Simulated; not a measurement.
Single run: MnBr$_{2}$

The input file (plane waves):

```yaml
crystal:
  lattice:
    - [3.797511, 0.0, 0.0]
    - [-1.898755, 3.288745, 0.0]
    - [0.0, 0.0, 6.225727]
  atoms:
    - { symbol: Mn, position: [0.0, 0.0, 0.0] }
    - { symbol: Br, position: [0.33333, 0.66667, 0.25] }
    - { symbol: Br, position: [0.66667, 0.33333, 0.75] }
  symmetry: { tolerance: 0.0003 }
kpoints:
  mp_grid: { grid: [6, 6, 3], shift: [0, 0, 0] }
magnetization:
  spin_polarized: false
scf:
  occupations: { method: fermi_dirac, width: 0.3 }
  n_extra_bands: 0
  max_iter: 60
hamiltonian:
  pseudopotentials: { kind: paw }
  xc: r2scan
basis:
  ecutwfc: 500
output:
  forces: true
  stress: true
  eigenvalues: true
```

The command:

```bash
dft run input.yaml --threads 1 --pin off --max-ram 2560MiB --backend cpu --events-out ev --progress --plain --runs-dir out
```

Origin of the cell: a known structure type with other elements, at an estimated volume, so it need not be a known compound.

Output:

```
Error: inconsistent input (scf.n_extra_bands, scf.occupations.method): n_bands = 15 leaves no empty band above the 15 bands per channel that the deck's 29 electrons occupy, and the occupations search for the Fermi level (a smearing at a finite width, or tetrahedra): a level found among occupied bands alone can fill a metal as an insulator; raise scf.n_extra_bands until at least […]
```

Question: Why did it fail?

Answer: It holds too few bands: `scf.n_extra_bands` typed as 0; `scf.occupations` typed as { method: fermi_dirac, width: 0.3 }. The input was rejected before any iteration.

Time and hardware: the run behind this (3 atoms in its input) lasted 0.18 s of wall time on one thread of Intel Xeon Platinum 8559C (Emerald Rapids), with a peak memory of 0.12 GiB. The host was shared with other jobs. The program was a development build.
